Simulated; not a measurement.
An input:

```yaml
crystal:
  lattice:
    - [0.0, 2.5461215815, 2.5461215815]
    - [2.5461215815, 0.0, 2.5461215815]
    - [2.5461215815, 2.5461215815, 0.0]
  atoms:
    - { symbol: "Y", position: [0.0, 0.0, 0.0] }
hamiltonian:
  xc: lda
  pseudopotentials:
    kind: paw
    paw:
      "Y": "pseudopotentials/Y.paw"
basis:
  ecutwfc: 420
  fft_grid_basis: typed
kpoints:
  mp_grid: { grid: [11, 11, 11], shift: [0, 0, 0] }
magnetization:
  spin_polarized: false
scf:
  occupations: { method: fermi_dirac, width: 0.1 }
relax:
  max_steps: 60
  f_tol: 0.01
  cell: {}
```

and its output:

```
Warning: the record states the generating functional pbe (its physics header spells it `PBE`), which answers neither for hamiltonian.xc's functional nor for the lda family's — results may be inconsistent (PPs are generated against a specific XC)
Engine: dft, x86_64-unknown-linux-gnu
Pseudopotentials: kind: paw
Pseudopotential: Y, paw, valence charge 11, recommended cutoff 420 eV (normal) 
Functional definition: SPW92
  exchange = slater_x
  correlation = pw_c
Crystal: 1 atoms, lattice volume = 33.012 Å³
Basis set: ecut = 420 eV, 645 PW (Γ)
Bands: 10, of which v1, the nominal top of the filled ones, is band 6 counted from 1 (5 counted from 0)
Symmetry: 48 space group operations
Space group: Fm-3m (ITA 225), of the structure as read, at distance tolerance 3.2e-5 Å
k-points: 56 of 1331
Non-local potential: Y, projectors of the file, l = 0: 3, l = 1: 2, l = 2: 2, l = 3: 1
PAW form: soft (Blöchl's): semilocal exchange-correlation on the pseudo side does not see the compensation charge
PAW frozen core: Y, regenerated for the run's functional, and the local potential with it (the file was generated under x = pbe(κ = 0.804, μ = 0.2195149727645171), c = pbe(β = 0.06672455060314922))
PAW one-centre angular grid: Y, 590 points (default); XC on 64 Gauss nodes
Initial density: superposition of atomic densities (neutral atoms: chi_scale 0, normalization atom), corrected by the library's trained network
Initial wavefunctions: pseudopotential atomic-orbital guess
Functional: x = slater, c = lda
SCF iter   1: F=—  HF=-3745.524394 eV  |F-HF|=—  |Δ(HF+E_count)|=         —  Δρ=5.15e-3  dr2=5.45e-3  ethr=1.77e-3  ⟨swp⟩=5.0  Hψ=3180  notcnv=0
SCF iter   2: F=—  HF=-3745.523554 eV  |F-HF|=—  |Δ(HF+E_count)|=   8.39e-4  Δρ=2.96e-3  dr2=2.38e-3  ethr=4.96e-5  ⟨swp⟩=1.0  Hψ=1010  notcnv=0
SCF iter   3: F=—  HF=-3745.523077 eV  |F-HF|=—  |Δ(HF+E_count)|=   4.78e-4  Δρ=5.06e-4  dr2=6.25e-5  ethr=2.16e-5  ⟨swp⟩=2.5  Hψ=880  notcnv=0
SCF iter   4: F=—  HF=-3745.523055 eV  |F-HF|=—  |Δ(HF+E_count)|=   2.18e-5  Δρ=1.50e-4  dr2=8.76e-6  ethr=5.68e-7  ⟨swp⟩=2.0  Hψ=871  notcnv=0
SCF iter   5: F=—  HF=-3745.523051 eV  |F-HF|=—  |Δ(HF+E_count)|=   3.80e-6  Δρ=4.31e-5  dr2=6.48e-7  ethr=7.97e-8  ⟨swp⟩=2.5  Hψ=888  notcnv=0
SCF iter   6: F=-3745.523051 eV  HF=-3745.523051 eV  |F-HF|=8.79e-9  |Δ(HF+E_count)|=   3.03e-7  Δρ=5.63e-6  dr2=1.05e-8  ethr=9.09e-10  ⟨swp⟩=4.2  Hψ=1697  notcnv=0
SCF 1 converged in 6 iterations: F = -3745.523051 eV  dr2 = 1.05e-8
relax step   1: F+E_penalty+E_count = -3745.52305067 eV  Δ(F+E_penalty+E_count) = +0.000e0 eV  max|allowed force component| = 0.000e0 eV/Å  Δτ_max = 0.0000 Å  P = -4.143 GPa  Ω = 33.012 Å³  (6 SCF iters, dr2 threshold 1.00e-7 eV, accepted)
Crystal: 1 atoms, lattice volume = 29.909 Å³
...
SCF iter   2: F=-3745.571849 eV  HF=-3745.571849 eV  |F-HF|=6.59e-10  |Δ(HF+E_count)|=   2.98e-8  Δρ=4.88e-6  dr2=3.34e-9  ethr=1.42e-10  ⟨swp⟩=2.7  Hψ=2033  notcnv=0
SCF 4 converged in 2 iterations: F = -3745.571849 eV  dr2 = 3.34e-9
relax step   4: F+E_penalty+E_count = -3745.57184881 eV  Δ(F+E_penalty+E_count) = -1.199e-5 eV  max|allowed force component| = 0.000e0 eV/Å  Δτ_max = 0.0000 Å  P = -0.001 GPa  Ω = 29.531 Å³  energy of the carried Pulay correction = +4.969e-5 eV  (2 SCF iters, dr2 threshold 1.57e-8 eV, accepted)
Initial wavefunctions: pseudopotential atomic-orbital guess (no wavefunctions were taken with the density)
iter 1 solved again at ethr=4.65e-8 eV; its pass at ethr=3.10e-3 eV (dr2=5.11e-6 eV) is discarded
SCF iter   1: F=—  HF=-3745.571776 eV  |F-HF|=—  |Δ(HF+E_count)|=         —  Δρ=3.86e-5  dr2=6.16e-8  ethr=4.65e-8  ⟨swp⟩=3.0  Hψ=4923  notcnv=0
SCF iter   2: F=—  HF=-3745.571777 eV  |F-HF|=—  |Δ(HF+E_count)|=   6.09e-7  Δρ=1.84e-5  dr2=1.23e-8  ethr=5.60e-10  ⟨swp⟩=1.8  Hψ=713  notcnv=0
SCF iter   3: F=—  HF=-3745.571777 eV  |F-HF|=—  |Δ(HF+E_count)|=   1.31e-9  Δρ=1.47e-6  dr2=1.06e-10  ethr=1.12e-10  ⟨swp⟩=1.0  Hψ=560  notcnv=0
SCF iter   4: F=-3745.571777 eV  HF=-3745.571777 eV  |F-HF|=1.82e-12  |Δ(HF+E_count)|=  1.41e-11  Δρ=1.78e-7  dr2=1.64e-12  ethr=1.00e-12  ⟨swp⟩=5.2  Hψ=1872  notcnv=0
SCF 5 converged in 4 iterations: F = -3745.571777 eV  dr2 = 1.64e-12
relax step   5: F+E_penalty+E_count = -3745.57177660 eV  Δ(F+E_penalty+E_count) = +7.221e-5 eV  max|allowed force component| = 0.000e0 eV/Å  Δτ_max = 0.0000 Å  P = +0.000 GPa  Ω = 29.531 Å³  stress off target by 3.68e-4 GPa  SCF on the basis re-selected at this cell (its energy is not comparable with the rows above)  (4 SCF iters)
basis re-selected at this cell: Δ(F+E_penalty+E_count) = +7.221e-5 eV, ΔP = +0.002 GPa vs the last step (what re-selecting the basis moved, of the pressure what is left beyond the Pulay correction that the steps carried, after the strain that the cell walked since its last selection, with what the two solves' SCF thresholds leave and, on support functions, any second-order correction that the steps lacked; it is no measure of the basis error at this ecutwfc). The dense FFT grid was sized anew with the basis: this SCF ran on 24×24×24 points, the steps before it on 25×25×25, so part of this shift can come from that change (see relax.cell in the input reference). This SCF's stress stands 3.68e-4 GPa from its target on what of the cell is left free (relax.cell.stress_tol is 5.00e-2 GPa) and its largest allowed force component is 0.00e0 eV/Å (relax.f_tol is 1.00e-2 eV/Å): within both
SCF converged after 4 iterations
Free energy (F): -3745.571777 eV
Harris-Foulkes:  -3745.571777 eV  (|F-HF|=1.82e-12)
Internal energy: -3745.526686 eV  (E = F + TS)
E sigma→0 (E₀):  -3745.549232 eV
Entropy (-TS):   -0.045090 eV (-45.090 meV/atom)
Fermi energy:    10.376178 eV
--- Per-component energies (eV) ---
  E_band       = -108.066875
  E_kinetic    = 306.719394
  E_local      = -579.647463  (includes V_loc(G=0)·N_el)
  E_nonlocal   = 54.564663
  E_hartree    = 182.929318
  E_xc         = -171.854229
  E_vxc        = -198.737531  (∫ρ·V_xc dr)
  E_paw        = -2724.513571  (= ΣΔE_a)
  E_vpaw       = -56.824578  (= ΣTr[D̂ρ^β])
  E_aug_tail   = 0.000001  (compensation charges beyond the density's cutoff)
  E_ewald      = -814.054386
  E_core_change = 0.329586  (= ΣΔE_core)
  E_smearing   = -0.045090  (= −TS)
  E_closure    = -0.000000  (closes the sum)
  Σ components = -3745.571777   (vs F -3745.571777, Δ=0.00e0)
--- Forces (eV/Å), atoms counted from 1 ---
  atom   1  Y      0.00000000    -0.00000000    -0.00000000
  max |Σ_I F_I| component: 3.90e-32 eV/Å
--- Stress (GPa, compression-positive) ---
        0.000368      -0.000000      -0.000000
       -0.000000       0.000368       0.000000
       -0.000000       0.000000       0.000368
  P = ⅓ Tr σ = 0.0004 GPa (0.004 kbar)
--- Relaxed structure (4 steps of the walk, 4 accepted, 1 SCFs on fresh bases) ---
  F+E_penalty+E_count = -3745.57177660 eV   max|allowed force component| = 0.000e0 eV/Å   (the final SCF, on the basis selected at the relaxed cell)
  cell:  # Å, volume = 29.5311 Å³
    - [-6.273676815502696e-34, 2.453296469667539, 2.453296469667539]
    - [2.453296469667539, -3.407530046998926e-34, 2.453296469667539]
    - [2.453296469667539, 2.453296469667539, 1.1591971374837465e-33]
  atoms:
    - { symbol: Y, position: [0.0, 0.0, 0.0] }
```

The run behind this took 2.2 s (wall time) on 2 threads (processor not recorded). The program was a development build.
